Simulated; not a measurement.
Computed with DFT PBE, scalar-relativistic, plane waves, PAW. Settings: cutoff 420 eV, Γ-centred meshes spaced at most about 0.3 Å⁻¹, and about 0.25 Å⁻¹ or finer for metals (2π included), Gaussian smearing. No spin polarisation.

Each guess is relaxed in cell and atoms at zero pressure, on a coarse mesh first where it starts far from rest and then on a converged one. The steps can't lower the symmetry of the start, but it can rise. Energies are static (0 K, no zero-point motion).

Two unrelaxed guesses for Al₄GeRu:

A.

```
CELL_PARAMETERS angstrom
3.49547 0.00000 0.00000
-1.74774 3.02717 0.00000
0.00000 0.00000 7.59657
ATOMIC_POSITIONS crystal
Al 0.33333 0.66667 0.74444
Al 0.33333 0.66667 0.25556
Al 0.66667 0.33333 0.74444
Al 0.66667 0.33333 0.25556
Ge 0.00000 0.00000 0.50000
Ru 0.00000 0.00000 0.00000
```

B.

```
CELL_PARAMETERS angstrom
0.00000 3.74664 3.74664
3.74664 0.00000 3.74664
3.74664 3.74664 0.00000
ATOMIC_POSITIONS crystal
Al 0.87606 0.37465 0.37465
Al 0.37465 0.37465 0.37465
Al 0.37465 0.87606 0.37465
Al 0.37465 0.37465 0.87606
Ge 0.00000 0.00000 0.00000
Ru 0.75000 0.75000 0.75000
```

Question: Where do they end, and which end is lower?

Answer: A ends lower, by 77 meV/atom. A: P6/mmm at 13.4 Å³/atom → P6/mmm at 15.9 Å³/atom; B: F-43m at 17.5 Å³/atom → F-43m at 16.0 Å³/atom. Counting Al or Ru atoms around Ge (for each partner element, those within 1.25 times its shortest distance or 1.15 times the sum of covalent radii, where it is the nearest in units of that sum or under 1.3; a plus sign parts groups by distance over the sum of covalent radii; the shortest distance is added where it exceeds 1.18 times the sum of covalent radii), the end of A has Ge 2+12 and the end of B has Ge 16 from 3.0 Å. End of A. Conventional cell: a = 4.588 Å, c = 5.233 Å. Al is surrounded by 5 Al at 2.58–2.66 Å, 3 Ru at 2.95 Å and 3 Ge at 2.96 Å; Ge is surrounded by 2 Ru at 2.62 Å and 12 Al at 2.96 Å; around Ru lie 2 Ge at 2.62 Å and 12 Al at 2.95 Å. End of B. Conventional cell: a = 7.267 Å. Al has 6 Al at 2.56–2.58 Å, 3 Ru at 3.01 Å and 3 Ge at 3.01 Å; around Ge lie 12 Al at 3.01 Å and 4 Ru at 3.15 Å; Ru is surrounded by 12 Al at 3.01 Å and 4 Ge at 3.15 Å.

Cells without such a test can be saddle points. Shaken at random and relaxed again, the end of A falls into a cell with space group P1 (No. 1), 0.30 eV/atom lower and the lowest form computed, so it is a saddle point or a shallow minimum. Even the lowest of the cells shown lies +0.10 eV/atom against the elements. Some types were kept out of the candidates beforehand, so the set may lack a known form.
